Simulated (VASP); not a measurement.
# AlGaN2 (P3m1) in VASP: notebook, part 3 of 3

VASP 6.6.1. Earlier steps stand in the parts before.

### Step 5. Relaxation of cell and atoms, PBE

File INCAR:

```
ALGO     = Normal         # electronic algorithm
EDIFF    = 1E-7           # SCF threshold, eV
EDIFFG   = -0.005         # ionic threshold
ENCUT    = 520            # plane-wave cutoff, eV
GGA      = PE             # functional
IBRION   = 2              # ionic algorithm
ISIF     = 3              # what is computed and relaxed
ISMEAR   = 0              # smearing method
KPAR     = 8            
LASPH    = T              # aspherical terms in the spheres
LCHARG   = F              # write CHGCAR
LREAL    = F              # projectors in reciprocal space
LWAVE    = F              # write WAVECAR
NELM     = 120            # most SCF steps
NSW      = 60             # ionic steps
POTIM    = 0.3            # step
PREC     = Accurate       # precision mode
SIGMA    = 0.03           # smearing width, eV
```

File KPOINTS:

```
k-points
0
Gamma
  8 8 8
```

File POSCAR:

```
AlGaN2                                  
1.0
   -2.2366534885      2.2366534885      4.4746079406
    2.2366534885     -2.2366534885      4.4746079406
    2.2366534885      2.2366534885     -4.4746079406
  Al              Ga              N             
     2     2     4
Direct
     0.0000000000000000    1.0000000000000000    1.0000000000000000
     0.7500000000000000    0.2500000000000000    0.5000000000000000
     0.2500000000000000    0.7500000000000000    0.5000000000000000
     0.5000000000000000    0.5000000000000000    1.0000000000000000
     0.3750000000000000    0.8887965965806792    0.0137965965806792
     0.8750000000000000    0.3612034034193207    0.9862034034193208
     0.6387965965806792    0.6250000000000000    0.5137965965806792
     0.1112034034193208    0.1250000000000000    0.4862034034193207
```

Potentials or basis: VASP PAW PBE potentials, release 64 (Al, Ga_d, N).

Run with:

```
> cat potpaw_PBE.64/Al/POTCAR potpaw_PBE.64/Ga_d/POTCAR potpaw_PBE.64/N/POTCAR > POTCAR
> mpirun -np 8 vasp_std > vasp.out
```

OUTCAR:

```text
EDIFF = 1E-7
   EDIFFG = -0.005
   ENCUT = 520
   GGA = PE
   IBRION = 2
   ISIF = 3
   ISMEAR = 0
   LASPH = T
   LREAL = F
   NELM = 120
   NSW = 60
   POTIM = 0.3
   PREC = Accurate

 ion  position               nearest neighbor table
   1  0.000  0.000  0.000-   8 1.90   6 1.90   7 1.90   5 1.90   2 3.16   2 3.16   2 3.16   2 3.16

   2  0.750  0.250  0.500-   5 1.90   7 1.90   6 1.90   8 1.90   1 3.16   1 3.16   1 3.16   1 3.16

   3  0.250  0.750  0.500-   5 1.97   7 1.97   8 1.97   6 1.97
   4  0.500  0.500  0.000-   7 1.97   5 1.97   6 1.97   8 1.97
   5  0.375  0.889  0.014-   2 1.90   1 1.90   4 1.97   3 1.97
   6  0.875  0.361  0.986-   1 1.90   2 1.90   4 1.97   3 1.97
   7  0.639  0.625  0.514-   1 1.90   2 1.90   3 1.97   4 1.97
   8  0.111  0.125  0.486-   1 1.90   2 1.90   4 1.97   3 1.97

  LATTYP: Found a body centered tetragonal cell.
 ALAT       =     4.4733069770
 C/A-ratio  =     2.0005816563

  Lattice vectors:

 A1 = (  -2.2366534885,   2.2366534885,   4.4746079406)
 A2 = (   2.2366534885,  -2.2366534885,   4.4746079406)
 A3 = (   2.2366534885,   2.2366534885,  -4.4746079406)

Analysis of symmetry for initial positions (statically):
=====================================================================
 Subroutine PRICEL returns:
 Original cell was already a primitive cell.

 Routine SETGRP: Setting up the symmetry group for a
 body centered tetragonal supercell.

 Subroutine GETGRP returns: Found  8 space group operations
 (whereof  4 operations were pure point group operations)
 out of a pool of 16 trial point group operations.

The static configuration has the point symmetry S_4 .
 The point group associated with its full space group is D_2d.

Analysis of symmetry for dynamics (positions and initial velocities):
=====================================================================
 Subroutine PRICEL returns:
 Original cell was already a primitive cell.

 Routine SETGRP: Setting up the symmetry group for a
 body centered tetragonal supercell.

 Subroutine GETGRP returns: Found  8 space group operations
 (whereof  4 operations were pure point group operations)
 out of a pool of 16 trial point group operations.

The dynamic configuration has the point symmetry S_4 .
 The point group associated with its full space group is D_2d.

 Subroutine INISYM returns: Found  8 space group operations
 (whereof  4 operations are pure point group operations),
 and found     1 'primitive' translations

----------------------------------------------------------------------------------------

                                     Primitive cell

  volume of cell :      89.5390

  direct lattice vectors                    reciprocal lattice vectors
    -2.236653489  2.236653489  4.474607941     0.000000000  0.223548262  0.111741633
[... 147 lines left out ...]
  free energy    TOTEN  =       -54.00232101 eV

  energy without entropy =      -54.00232101  energy(sigma->0) =      -54.00232101

------------------------ aborting loop because EDIFF is reached ----------------------------------------

  FORCE on cell =-STRESS in cart. coord.  units (eV):
  Direction    XX          YY          ZZ          XY          YZ          ZX
  --------------------------------------------------------------------------------------
  -------------------------------------------------------------------------------------
  Total        0.0016561      0.0016561      0.0571689      0.0000000      0.0000000      0.0000000
  in kB        0.0296328      0.0296328      1.0229587      0.0000000      0.0000000      0.0000000
  external PRESSURE =       0.3607415 kB  Pullay stress =       0.0000000 kB

 VOLUME and BASIS-vectors are now :
 -----------------------------------------------------------------------------
  energy-cutoff  :      520.00
  volume of cell :       89.54
      direct lattice vectors                 reciprocal lattice vectors
    -2.236653489  2.236653489  4.474607941     0.000000000  0.223548262  0.111741633
     2.236653489 -2.236653489  4.474607941     0.223548262  0.000000000  0.111741633
     2.236653489  2.236653489 -4.474607941     0.223548262  0.223548262  0.000000000

 POSITION                                       TOTAL-FORCE (eV/Angst)
 -----------------------------------------------------------------------------------
      0.00000      0.00000      0.00000        -0.000000     -0.000000      0.000000
      0.00000      2.23665      2.23730         0.000000     -0.000000     -0.000000
      2.23665      0.00000      2.23730         0.000000     -0.000000     -0.000000
      0.00000      0.00000      4.47461         0.000000     -0.000000      0.000000
      1.18004     -1.11833      5.59326         0.000613      0.000000      0.000000
      1.05661      3.35498      1.11865        -0.000613     -0.000000     -0.000000
      1.11833      1.18004      3.35596         0.000000      0.000613      0.000000
      1.11833      1.05661     -1.11865        -0.000000     -0.000613     -0.000000
 -----------------------------------------------------------------------------------
    total drift:                                0.000005      0.000005     -0.000001

  FREE ENERGIE OF THE ION-ELECTRON SYSTEM (eV)
  ---------------------------------------------------
  free  energy   TOTEN  =       -54.0023210136 eV

  energy  without entropy=      -54.0023210136  energy(sigma->0) =      -54.00232101

--------------------------------------- Ionic step        2  -------------------------------------------

 number of electron      52.0000000 magnetization

 Free energy of the ion-electron system (eV)
  ---------------------------------------------------
  ext. energy  EPLUGINS =         0.00000000
  ---------------------------------------------------
  free energy    TOTEN  =       -54.00232835 eV

  energy without entropy =      -54.00232835  energy(sigma->0) =      -54.00232835

 E-fermi :   5.5188     XC(G=0): -11.2061

 val. band max:        5.3414992555   @ k =   0.0000   0.0000   0.0000
 cond. band min:       8.0539507852   @ k =   0.0000   0.0000   0.0000
 fundamental gap:      2.7124515296
 Fermi energy:         5.5188254739

 k-point     1 :       0.0000    0.0000    0.0000
  band No.  band energies     occupation
      1      -9.9272      2.00000
      2      -8.5967      2.00000
      3      -8.5967      2.00000
      4      -8.5788      2.00000
      5      -7.6431      2.00000
      6      -7.6275      2.00000
[... 805 lines left out ...]
     30      12.3428      0.00000
     31      12.5873      0.00000

 [... further k-points ...]

------------------------ aborting loop because EDIFF is reached ----------------------------------------

  FORCE on cell =-STRESS in cart. coord.  units (eV):
  Direction    XX          YY          ZZ          XY          YZ          ZX
  --------------------------------------------------------------------------------------
  -------------------------------------------------------------------------------------
  Total       -0.0213751     -0.0213751      0.0201111      0.0000000     -0.0000000      0.0000000
  in kB       -0.3823949     -0.3823949      0.3597818      0.0000000     -0.0000000      0.0000000
  external PRESSURE =      -0.1350026 kB  Pullay stress =       0.0000000 kB

 VOLUME and BASIS-vectors are now :
 -----------------------------------------------------------------------------
  energy-cutoff  :      520.00
  volume of cell :       89.56
      direct lattice vectors                 reciprocal lattice vectors
    -2.236666890  2.236666890  4.475533507     0.000000000  0.223546922  0.111718525
     2.236666890 -2.236666890  4.475533507     0.223546922  0.000000000  0.111718525
     2.236666890  2.236666890 -4.475533507     0.223546922  0.223546922  0.000000000

 POSITION                                       TOTAL-FORCE (eV/Angst)
 -----------------------------------------------------------------------------------
      2.23667      2.23667      4.47553         0.000000      0.000000      0.000000
     -0.00000      2.23667      2.23777         0.000000     -0.000000     -0.000000
      2.23667     -0.00000      2.23777         0.000000      0.000000     -0.000000
      2.23667      2.23667      0.00000         0.000000      0.000000     -0.000000
      1.18007     -1.11833      5.59442         0.000258      0.000000     -0.000000
      1.05660      3.35500      1.11888        -0.000258     -0.000000     -0.000000
      1.11833      1.18007      3.35665         0.000000      0.000258     -0.000000
      1.11833      1.05660     -1.11888         0.000000     -0.000258     -0.000000
 -----------------------------------------------------------------------------------
    total drift:                                0.000005      0.000005     -0.000001

  FREE ENERGIE OF THE ION-ELECTRON SYSTEM (eV)
  ---------------------------------------------------
  free  energy   TOTEN  =       -54.0023283508 eV

  energy  without entropy=      -54.0023283508  energy(sigma->0) =      -54.00232835

 reached required accuracy - stopping structural energy minimisation
```

Run time: 82 s. Hardware: 8 MPI ranks of Intel Xeon Platinum 8488C (Sapphire Rapids), shared host; peak memory 0.38 GiB.

What came out:

| Property | Result |
| --- | --- |
| Free energy | -54.0023 eV |
| Relaxed volume | 11.19 Å³/atom |
| Relaxed cell | a = 5.480 Å, b = 5.480 Å, c = 5.480 Å, α = 131.83°, β = 131.83°, γ = 70.50° |
| Space group after relaxing (to 0.05 Å) | I-42d (No. 122) |
| Energy gained by relaxing | 0.0 meV/atom |
| Ionic steps | 2 |
| Pressure after relaxing | 0.0 GPa |
| Band gap on the k mesh | 2.71 eV, direct |

Final structure:
```xyz
8
Lattice="-2.2367 2.2367 4.4755 2.2367 -2.2367 4.4755 2.2367 2.2367 -4.4755" Properties=species:S:1:pos:R:3 pbc="T T T"
Al    2.2367    2.2367    4.4755
Al    0.0000    2.2367    2.2378
Ga    2.2367    0.0000    2.2378
Ga    2.2367    2.2367    0.0000
N     1.1801   -1.1183    5.5944
N     1.0566    3.3550    1.1189
N     1.1183    1.1801    3.3567
N     1.1183    1.0566   -1.1189
```

Levels at points of the mesh, in eV from the valence-band top:
| k point | band 24 | band 25 | band 26 | band 27 | band 28 | band 29 |
| --- | --- | --- | --- | --- | --- | --- |
| (0.00, 0.00, 0.00) | -0.04 | -0.04 | 0.00 | 2.71 | 3.35 | 6.15 |
| (0.50, 0.00, 0.00) | -1.66 | -0.92 | -0.68 | 5.81 | 5.89 | 6.42 |
| (0.50, 0.50, 0.00) | -0.67 | -0.56 | -0.56 | 5.43 | 5.43 | 7.50 |
| (0.50, 0.50, 0.50) | -1.25 | -1.16 | -1.16 | 3.45 | 3.45 | 5.03 |

### Step 6. Single point, r2SCAN

File INCAR:

```
ALGO     = Normal         # electronic algorithm
EDIFF    = 1E-6           # SCF threshold, eV
ENCUT    = 520            # plane-wave cutoff, eV
ISIF     = 2              # what is computed and relaxed
ISMEAR   = 0              # smearing method
KPAR     = 8            
LASPH    = T              # aspherical terms in the spheres
LCHARG   = F              # write CHGCAR
LMIXTAU  = T            
LREAL    = F              # projectors in reciprocal space
LWAVE    = F              # write WAVECAR
METAGGA  = R2SCAN         # meta-GGA
NBANDS   = 36             # bands
NELM     = 150            # most SCF steps
PREC     = Accurate       # precision mode
SIGMA    = 0.03           # smearing width, eV
```

KPOINTS is that of step 5.

File POSCAR:

```
AlGaN2                                  
1.0
   -2.2366668904      2.2366668904      4.4755335065
    2.2366668904     -2.2366668904      4.4755335065
    2.2366668904      2.2366668904     -4.4755335065
  Al              Ga              N             
     2     2     4
Direct
     1.0000000000000000    1.0000000000000000    1.0000000000000000
     0.7500000000000000    0.2500000000000000    0.5000000000000000
     0.2500000000000000    0.7500000000000000    0.5000000000000000
     0.5000000000000000    0.5000000000000000    1.0000000000000000
     0.3750000000000000    0.8888005630315071    0.0138005630315071
     0.8750000000000000    0.3611994369684858    0.9861994369684929
     0.6388005630315071    0.6250000000000000    0.5138005630315071
     0.1111994369684929    0.1250000000000000    0.4861994369684858
```

Potentials or basis: VASP PAW PBE potentials, release 64 (Al, Ga_d, N).

Run with:

```
> cat potpaw_PBE.64/Al/POTCAR potpaw_PBE.64/Ga_d/POTCAR potpaw_PBE.64/N/POTCAR > POTCAR
> mpirun -np 8 vasp_std > vasp.out
```

Wall time 4.4 min (8 MPI ranks of Intel Xeon Platinum 8488C (Sapphire Rapids), shared host); peak memory 0.42 GiB.

It converged, with:

* Free energy: -82.1341 eV
* Pressure: -5.0 GPa
* Largest force: 0.024 eV/Å
* Band gap on the k mesh: 3.23 eV, direct

Forces on the atoms (eV/Å):
```
Al   0.000  0.000  0.000
Al   0.000  0.000  0.000
Ga   0.000  0.000  0.000
Ga   0.000  0.000  0.000
N   -0.024  0.000  0.000
N    0.024  0.000  0.000
N    0.000 -0.024  0.000
N    0.000  0.024  0.000
```

Levels at points of the mesh, in eV from the valence-band top:
| k point | band 24 | band 25 | band 26 | band 27 | band 28 | band 29 |
| --- | --- | --- | --- | --- | --- | --- |
| (0.00, 0.00, 0.00) | -0.04 | -0.04 | 0.00 | 3.23 | 3.86 | 6.73 |
| (0.50, 0.00, 0.00) | -1.67 | -0.95 | -0.67 | 6.41 | 6.50 | 7.03 |
| (0.50, 0.50, 0.00) | -0.69 | -0.56 | -0.56 | 6.04 | 6.04 | 8.18 |
| (0.50, 0.50, 0.50) | -1.27 | -1.18 | -1.18 | 3.96 | 3.96 | 5.59 |

Caveat: the PAW data sets were made with another functional, which shifts forces and pressure a little. A k mesh can miss the band edges.

### Step 7. The runs side by side

```tsv
task	level	cell	k mesh	gap on the mesh (eV)	pressure (GPa)	relaxed volume (Å³/atom)	largest force (eV/Å)
relaxation of cell and atoms	PBE	relaxed	10 × 10 × 4	2.59	0.0	11.20	-
single point	r2SCAN	P3m1, 11.2 Å³/atom	10 × 10 × 4	3.06	-5.0	-	0.04
relaxation of cell and atoms	PBE	relaxed	8 × 8 × 8	2.71	0.0	11.19	-
single point	r2SCAN	I-42d, 11.19 Å³/atom	8 × 8 × 8	3.23	-5.0	-	0.02
```

Alike in all rows: potentials or basis VASP PAW PBE potentials, release 64 (Al, Ga_d, N); no spin polarisation; cutoff (eV) 520; smearing gaussian 0.03 eV.

Caveats: the PAW data sets were made with another functional, which shifts forces and pressure a little (some runs).

Absolute energies hang on the potentials; compare differences alone.
